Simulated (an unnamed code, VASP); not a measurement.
One calculation of ZnO, two programs

INCAR

```
SYSTEM = ZnO
PREC = Accurate
ENCUT = 600
EDIFF = 1E-6
ISMEAR = 0
SIGMA = 0.1
LREAL = .False.
LASPH = .True.
NELM = 60
ALGO = Normal
ISIF = 3
LWAVE = .False.
LCHARG = .False.
GGA = PE
IBRION = 2
NSW = 90
EDIFFG = -0.04
```

KPOINTS

```
Automatic mesh
0
Gamma
  6 6 6
  0 0 0
```

POSCAR

```
ZnO
1.0
    2.8490538000      0.0000000000      0.0000000000
   -1.4245269000      2.4673529700      0.0000000000
    0.0000000000      0.0000000000      3.4493416100
Zn O
1 1
Direct
    0.0000000000      0.0000000000      0.0000000000
    0.0000000000      0.0000000000      0.5000000000
```

Input for the unnamed code:

```yaml
crystal:
  lattice:
    - [2.8490538, 0.0, 0.0]
    - [-1.4245269, 2.46735297, 0.0]
    - [0.0, 0.0, 3.44934161]
  atoms:
    - { symbol: Zn, position: [0.0, 0.0, 0.0] }
    - { symbol: O, position: [0.0, 0.0, 0.5] }
basis:
  ecutwfc: 420
kpoints:
  mp_grid: { grid: [6, 6, 6] }
hamiltonian:
  xc: pbe
scf:
  occupations: { method: gaussian, width: 0.1 }
  lower_state_search: "off"
output:
  forces: true
  stress: true
  eigenvalues: true
relax:
  adjacent_minimum: "off"
  f_tol: 0.04
  max_steps: 70
  cell: { stress_tol: 0.4 }
```

Alike in both runs: task relaxation of cell and atoms; functional PBE; k mesh 6 × 6 × 6; occupations gaussian, width 0.1 eV; no spin polarisation.

```csv
,VASP,unnamed code
version,VASP 6.6.1,unnamed code
potentials or method,"VASP PAW PBE potentials, release 64 (Zn, O)","scalar-relativistic, plane waves, PAW"
plane-wave cutoff (eV),600,420
valence electrons in the cell,18,18
```

|  | VASP | unnamed code | unnamed code less VASP |
| --- | --- | --- | --- |
| gap on the k mesh at the Fermi level, each at its own relaxed structure (eV) | 0.30 | 1.38 | +1.084 |
| relaxed volume (Å³/atom) | 18.76 | 28.16 | +9.397 |
| relaxed cell length with the largest relative difference (Å) | 3.539 | 4.338 | +0.7995 |
| energy change over the relaxation (meV/atom) | -331 | -418 | -87.0 |

One of these differences is far larger than is usual between the two programs; its cause wasn't traced.

Caveats: the k mesh is coarse (spacing up to 0.42 Å⁻¹), so the values aren't converged; the volume moved by over 15 % (VASP).

How long it took:

- unnamed code: 28 s of wall time on 1 thread of an Arm Neoverse V1, started by `dft run input.yaml --threads 1 --pin off --max-ram 2560MiB --backend cpu --events-out ev --progress --plain --runs-dir out`.

Each run was timed once on a host shared with other jobs, which can slow it. The unnamed code's time covers its whole relaxation, of 24 steps. The unnamed code was a development build.
